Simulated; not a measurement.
# HfC (NiAs type): a single-point run

Aim: a sound single-point run of HfC (NiAs type). The structure is shown as the input types it.

Method: DFT PBEsol, scalar-relativistic, plane waves, PAW.

1 further run of the same task is left out (it didn't finish).

### 1 Starting point

The structure is hexagonal, space group P6_3/mmc (No. 194). The conventional cell has a = 3.233 Å, b = 3.233 Å, c = 5.719 Å, α = 90.00°, β = 90.00°, γ = 120.00°. Hf (site symmetry -3m) has 6 C at 2.35 Å as nearest neighbours. C (site symmetry -6m2) has 6 Hf at 2.35 Å as nearest neighbours.

As a file:

```cif
data_structure
_symmetry_space_group_name_H-M 'P 1'
_symmetry_Int_Tables_number 1
_cell_length_a 3.2332
_cell_length_b 3.2332
_cell_length_c 5.7188
_cell_angle_alpha 90.000
_cell_angle_beta 90.000
_cell_angle_gamma 120.000
_cell_volume 51.77
loop_
_atom_site_label
_atom_site_type_symbol
_atom_site_fract_x
_atom_site_fract_y
_atom_site_fract_z
_atom_site_occupancy
Hf1 Hf 0.00000 0.00000 0.00000 1
Hf2 Hf 0.00000 0.00000 0.50000 1
C1 C 0.33333 0.66667 0.25000 1
C2 C 0.66667 0.33333 0.75000 1
```

### 2 The calculation

input.yaml

```yaml
crystal:
  lattice:
    - [3.233208679079, -2.886743930876e-11, 0.0]
    - [-1.616604339514, 2.800040851833, 0.0]
    - [0.0, 0.0, 5.7187526075]
  atoms:
    - { symbol: Hf, position: [0.0, 0.0, 0.0] }
    - { symbol: Hf, position: [0.0, 0.0, 0.5] }
    - { symbol: C, position: [0.3333333333333, 0.6666666666667, 0.25] }
    - { symbol: C, position: [0.6666666666667, 0.3333333333333, 0.75] }
basis:
  ecutwfc: 420
  ecutrho_ratio: 4
kpoints:
  mp_grid: { grid: [1, 1, 1] }
hamiltonian:
  xc: pbesol
scf:
  occupations: { method: gaussian, width: 0.05 }
  max_iter: 60
output:
  forces: true
  stress: true
```

The run is started by

```bash
dft run input.yaml --threads 4 --pin off --max-ram 4096MiB --backend cpu --events-out ev --progress --plain --runs-dir out
```

**Question.** How will this run end, and is anything wrong with its input?

This run ends as converged. It gives a pressure of 22 GPa, which is large; a structure far from rest gives such values too, whatever the setting.

The suspect setting: kpoints.mp_grid.grid is [1, 1, 1]. Band dispersion is ignored when only one k-point is used.

To check: set kpoints.mp_grid.grid to [10, 10, 6].

Timing: of two timed runs behind this (inputs of 4 atoms), the shorter needed 0.7 s of wall time and the longer 12 s, on 4 threads of Arm Neoverse N1. For example: PBEsol single point, 12 s. The hosts were shared with other jobs. The program was a development build.
